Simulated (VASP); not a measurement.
A run of VASP 6.6.1 is set up as follows.

POSCAR

```
In3GaN4                                 
1.0
   -1.7289949789      2.9947071466     -0.0000000000
   -5.1671145479     -2.9832349781      0.0135640009
    3.4370583821     -0.0120848451      5.5812532486
  In              Ga              N             
     3     1     4
Direct
     0.2548903879791309    0.9201468656530101    0.5097807859582805
     0.7439894043050091    0.4101134894109141    0.4879788186099965
     0.4986953266188638    0.8291803682126386    0.9973906432377163
     0.0003867276902649    0.3390494894001643    0.0007734453805377
     0.9376721982538433    0.5849268733634728    0.8753444065077308
     0.4495557570791831    0.1368794053007767    0.8991115241584643
     0.1761315163634064    0.5126489549798839    0.3522630227266706
     0.6886786817102980    0.0170545536791399    0.3773573534206035
```

INCAR.step1

```
PREC = Accurate ; ENCUT = 520
EDIFF = 1E-6 ; ISMEAR = 0
SIGMA = 0.02 ; LREAL = False
LASPH = True ; NELM = 60
ALGO = Fast ; ISIF = 2
LWAVE = False ; LCHARG = True
GGA = PS ; KPAR = 2
```

Contents of KPOINTS.step1:

```
regular mesh
0
Gamma
  3 2 3
```

Contents of INCAR.step2:

```
PREC = Accurate ; ENCUT = 520
EDIFF = 1E-6 ; ISMEAR = 0
SIGMA = 0.05 ; LREAL = False
LASPH = True ; NELM = 60
ALGO = Fast ; ISIF = 2
LWAVE = False ; LCHARG = False
GGA = PS ; ICHARG = 11
KPAR = 2
```

KPOINTS.step2

```
path GXLTWRX1ZGYSW,L1Y,Y1Z
15
line-mode
reciprocal
 0.0000000000  0.0000000000  0.0000000000  G
 0.5471488353  0.0000000000 -0.2735744176  X

 0.5471488353  0.0000000000 -0.2735744176  X
 0.5471488353 -0.3585534962 -0.0942976695  L

 0.5471488353 -0.3585534962 -0.0942976695  L
 0.5000000000 -0.5000000000  0.0000000000  T

 0.5000000000 -0.5000000000  0.0000000000  T
 0.5000000000 -0.5000000000 -0.2500000000  W

 0.5000000000 -0.5000000000 -0.2500000000  W
 0.5000000000  0.0000000000 -0.5000000000  R

 0.5000000000  0.0000000000 -0.5000000000  R
 0.4528511647  0.0000000000 -0.7264255824  X1

 0.4528511647  0.0000000000 -0.7264255824  X1
 0.0000000000  0.0000000000 -0.5000000000  Z

 0.0000000000  0.0000000000 -0.5000000000  Z
 0.0000000000  0.0000000000  0.0000000000  G

 0.0000000000  0.0000000000  0.0000000000  G
 0.0000000000 -0.6414465038  0.3207232519  Y

 0.0000000000 -0.6414465038  0.3207232519  Y
 0.0000000000 -0.5000000000  0.0000000000  S

 0.0000000000 -0.5000000000  0.0000000000  S
 0.5000000000 -0.5000000000 -0.2500000000  W

 0.4528511647 -0.6414465038  0.0942976695  L1
 0.0000000000 -0.6414465038  0.3207232519  Y

 0.0000000000 -0.3585534962 -0.3207232519  Y1
 0.0000000000  0.0000000000 -0.5000000000  Z
```

Potentials or basis: VASP PAW PBE potentials, release 64 (In_d, Ga_d, N).

Run with:

```bash
$ cat potpaw_PBE.64/In_d/POTCAR potpaw_PBE.64/Ga_d/POTCAR potpaw_PBE.64/N/POTCAR > POTCAR
$ cp INCAR.step1 INCAR
$ cp KPOINTS.step1 KPOINTS
$ mpirun -np 2 vasp_std > vasp.out
$ cp INCAR.step2 INCAR
$ cp KPOINTS.step2 KPOINTS
$ mpirun -np 2 vasp_std > vasp.out
```

(1) What does it give for the band gap along the path?

## Answers

(1) none (metal or under the smearing width).

Caveat: the k mesh is coarse (spacing up to 0.63 Å⁻¹), so the values aren't converged; spin-orbit coupling is left out, which moves the levels of the heavy elements.

Cost: the PBEsol band structure behind this (8 atoms in its input) took 16 min of wall time on 2 MPI ranks of Intel Xeon Platinum 8175M (Skylake/Cascade Lake). The host was shared, so the time is rough.
